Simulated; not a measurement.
Computed with DFT PBE, scalar-relativistic, plane waves, PAW. All cells share a 420 eV cutoff and Γ-centred k meshes spaced about 0.3 Å⁻¹ or finer (0.25 for metals, 2π included). No spin polarisation.

All energies are static (0 K, no zero-point motion).

Two forms of Si₂Ge₃ were relaxed alike.

A.

```
CELL_PARAMETERS angstrom
1.99129 1.14967 16.27267
-1.99129 1.14967 16.27267
0.00000 -2.29935 16.27267
ATOMIC_POSITIONS crystal
Si 0.57378 0.57378 0.57378
Si 0.22527 0.22527 0.22527
Si 0.42622 0.42622 0.42622
Si 0.77473 0.77473 0.77473
Ge 0.17556 0.17556 0.17556
Ge 0.82444 0.82444 0.82444
Ge 0.97459 0.97459 0.97459
Ge 0.62354 0.62354 0.62354
Ge 0.02541 0.02541 0.02541
Ge 0.37646 0.37646 0.37646
```

B.

```
CELL_PARAMETERS angstrom
1.99201 1.15009 16.27768
-1.99201 1.15009 16.27768
0.00000 -2.30017 16.27768
ATOMIC_POSITIONS crystal
Si 0.97567 0.97567 0.97567
Si 0.62708 0.62708 0.62708
Si 0.02433 0.02433 0.02433
Si 0.37292 0.37292 0.37292
Ge 0.22633 0.22633 0.22633
Ge 0.57736 0.57736 0.57736
Ge 0.17548 0.17548 0.17548
Ge 0.82452 0.82452 0.82452
Ge 0.77367 0.77367 0.77367
Ge 0.42264 0.42264 0.42264
```

Question: Which arrangement of the elements on these sites is preferred, and by what margin?

Answer: They are level within the accuracy (2 meV/atom apart, with B the lower in these runs). The two share one framework of sites and differ in which element sits where. A has Si and Ge ordered on diamond sites, space group R-3m (No. 166), 22.4 Å³/atom and a gap of 0.27 eV on its mesh; B has Si and Ge ordered on diamond sites, space group R-3m (No. 166), 22.4 Å³/atom and a gap of 0.32 eV. Counting Ge atoms around Si (those within 1.25 times the shortest such distance or 1.15 times the sum of covalent radii, 1.27 where that leaves under three; a plus sign parts nearer from farther groups; the shortest distance is added where it exceeds 1.18 times the sum of covalent radii; a slash parts the counts of unlike sites), A has Si 1 and B has Si 1/3+3 from 3.9 Å. Both come from invented guesses.

Kohn–Sham gaps at this level usually fall short of measured ones.

Run times: 8 of the runs behind this (PBE cell relaxation; inputs of 10 atoms) needed 24 s to 6.7 min of wall time each (median 83 s), on one thread of Intel Xeon 6975P-C (Granite Rapids). Launch command: `dft run input.yaml --threads 1 --pin off --max-ram 2560MiB --backend cpu --events-out ev --progress --plain --runs-dir out`. The hosts were shared, so the times are rough. The program was a development build.
